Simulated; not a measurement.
Level of theory: DFT PBE, scalar-relativistic, plane waves, PAW. Settings: cutoff 420 eV, Γ-centred meshes spaced at most about 0.3 Å⁻¹, and about 0.25 Å⁻¹ or finer for metals (2π included), Gaussian smearing. No spin polarisation.

These are static total energies at zero pressure.

**Question.** Order these relaxed structures of HfAl₂N₃ by energy, lowest first, with the energy over the lowest of them.
A.

```
Hf Al N
1.0
     2.97154    0.00000    0.00000
    -1.48577    2.57343    0.00000
     0.00000    0.00000   15.78768
Hf Al N
2 4 6
Direct
  0.66667 0.33333 0.91316
  0.33333 0.66667 0.08684
  0.66667 0.33333 0.25850
  0.66667 0.33333 0.58046
  0.33333 0.66667 0.74150
  0.33333 0.66667 0.41954
  0.00000 0.00000 0.66172
  0.00000 0.00000 0.00000
  0.00000 0.00000 0.33828
  0.00000 0.00000 0.82080
  0.00000 0.00000 0.17920
  0.00000 0.00000 0.50000
```

B.

```
Hf Al N
1.0
     2.98024    0.00000    0.00000
    -1.49012    2.58096    0.00000
     0.00000    0.00000    7.51611
Hf Al N
1 2 3
Direct
  0.00000 0.00000 0.50000
  0.66667 0.33333 0.84363
  0.33333 0.66667 0.15637
  0.33333 0.66667 0.69438
  0.66667 0.33333 0.30562
  0.00000 0.00000 0.00000
```

**Answer.** B (0 meV/atom), A (319 meV/atom). Forms: B P-3m1; A P-3m1. Counting N atoms around Al and Hf (those within 1.25 times the shortest such distance or 1.15 times the sum of covalent radii, 1.27 where that leaves under three): B has Hf 6, Al 6; A has Hf 6, Al 6. Both come from invented guesses. The lowest form computed isn't among them: it has Hf and Al ordered on wurtzite sites, space group P3m1 (No. 156), 12.1 Å³/atom and lies 33 meV/atom below the best shown.

Spin–orbit coupling, which can matter for Hf, is left out. Cells relaxed within their symmetry can be saddle points. Some structure types and database cells were kept out of the candidates from the start, so a known form may be missing.
